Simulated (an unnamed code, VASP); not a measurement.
**Zn in VASP and in the unnamed code**

```xyz
2
Lattice="0.0000 2.5878 2.5878 2.5878 0.0000 2.5878 2.5878 2.5878 0.0000" Properties=species:S:1:pos:R:3 pbc="T T T"
Zn    2.5878    2.5878    2.5878
Zn    3.8817    3.8817    3.8817
```

Alike in both runs: task relaxation of cell and atoms; functional PBE; k mesh 6 × 6 × 6; occupations gaussian, width 0.1 eV; no spin polarisation.

|  | VASP | unnamed code |
| --- | --- | --- |
| version | VASP 6.6.1 | unnamed code |
| potentials or method | VASP PAW PBE potentials, release 64 (Zn) | scalar-relativistic, plane waves, PAW |
| plane-wave cutoff (eV) | 600 | 420 |
| valence electrons in the cell | 24 | 24 |

The unnamed code gave:

| Property | Result |
| --- | --- |
| gap on the k mesh at the Fermi level, each at its own relaxed structure (eV) | none |
| relaxed volume (Å³/atom) | 25.42 |
| relaxed cell length with the largest relative difference (Å) | 4.158 |
| energy change over the relaxation (meV/atom) | -395 |

**Question.** What did VASP give for the same quantities?

**Answer.** gap on the k mesh at the Fermi level, each at its own relaxed structure (eV): none; relaxed volume (Å³/atom): 25.59; relaxed cell length with the largest relative difference (Å): 4.168; energy change over the relaxation (meV/atom): -409.

A gap of «none» marks a metal or a gap that the smearing closes.

Caveats: the volume moved by over 15 % (VASP).
